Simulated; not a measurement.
## Structure search for Li₂Bi

All numbers below come from DFT PBE, scalar-relativistic, plane waves, PAW. Settings: cutoff 420 eV, Γ-centred meshes spaced at most about 0.3 Å⁻¹, and about 0.25 Å⁻¹ or finer for metals (2π included), Gaussian smearing. No spin polarisation.

The zero of energy is the elements' standard structures at the same level; no fitted shifts are applied.

These are static total energies at zero pressure. Larger cells and other orderings weren't all tried, so the list isn't exhaustive. For metals, differences of a few meV/atom aren't resolved. Spin–orbit coupling, which can matter for Bi, is left out.

Invented guesses were relaxed alike, and ends that match in structure were merged. ΔE counts from the first row. Coordination counts all near atoms (those within 1.25 times the shortest distance at each site; a plus sign parts nearer from farther groups; a slash parts the counts of unlike sites). The ends were matched against large subsets of the Crystallography Open Database and the Materials Project, so a missing match doesn't prove that a structure is unreported.

```csv
#,reached from,type and space group,atoms,Å³/atom,coordination,ΔE (meV/atom),gap on mesh (eV),in databases
1,Fe2P type (P-62m),P-62m (No. 189),9,21.6,"Li 4+8/13, Bi 9+2",0,0.00,no match
2,VNi2 type (Immm),Immm (No. 71),3,21.2,"Li 12, Bi 10+2",9,0.00,no match
3,close-packed layers stacked ABC,"cadmium iodide, P-3m1 (No. 164)",3,24.8,"Li 3+9, Bi 6+6",284,0.00,no match
4,cubic Laves (C15) type (Fd-3m),"cubic Laves (C15), Fd-3m (No. 227)",6,21.3,"Li 6+6, Bi 16",296,0.00,no match
```

The lowest: Space group P-62m (No. 189), hexagonal, a = 8.122 Å, c = 3.395 Å. Around Li on its first site lie 4 Bi at 2.90–2.91 Å and 8 Li at 3.22–3.40 Å; Li on its second site is surrounded by 5 Bi at 3.00–3.08 Å and 8 Li at 3.22–3.40 Å; around Bi on a site of symmetry -6 lie 3 Li at 2.90 Å, 6 Li at 3.08 Å and 2 Bi at 3.40 Å; around Bi on a site of symmetry -62m lie 9 Li at 2.91–3.00 Å and 2 Bi at 3.40 Å. Its energy over the elements is −0.50 eV/atom. It lies below the elements, which doesn't yet make it stable against other compounds or structures. An observed structure of this formula, if there is one, may be missing.

```
Li Bi
1.0
     8.12166    0.00000    0.00000
    -4.06083    7.03357    0.00000
     0.00000    0.00000    3.39536
Li Bi
6 3
Cartesian
  2.3579 0.0000 0.0000
  2.8819 4.9915 0.0000
  -1.1790 2.0420 0.0000
  5.1187 0.0000 1.6977
  1.5015 2.6006 1.6977
  -2.5594 4.4330 1.6977
  0.0000 4.6890 0.0000
  4.0608 2.3445 0.0000
  0.0000 0.0000 1.6977
```

The second: Space group Immm (No. 71), orthorhombic, a = 3.410 Å, b = 4.316 Å, c = 8.632 Å. Around Li lie 1 Li at 2.81 Å, 1 Bi at 2.91 Å, 4 Bi at 3.09 Å, 4 Li at 3.14 Å and 2 Li at 3.41 Å; Bi has 2 Li at 2.91 Å, 8 Li at 3.09 Å and 2 Bi at 3.41 Å. Counting all near atoms, the first has Li 4+8/13, Bi 9+2 and the second has Li 12, Bi 10+2. Cells relaxed within their symmetry can be saddle points. Some structure types and database cells were kept out of the candidates from the start, so a known form may be missing.
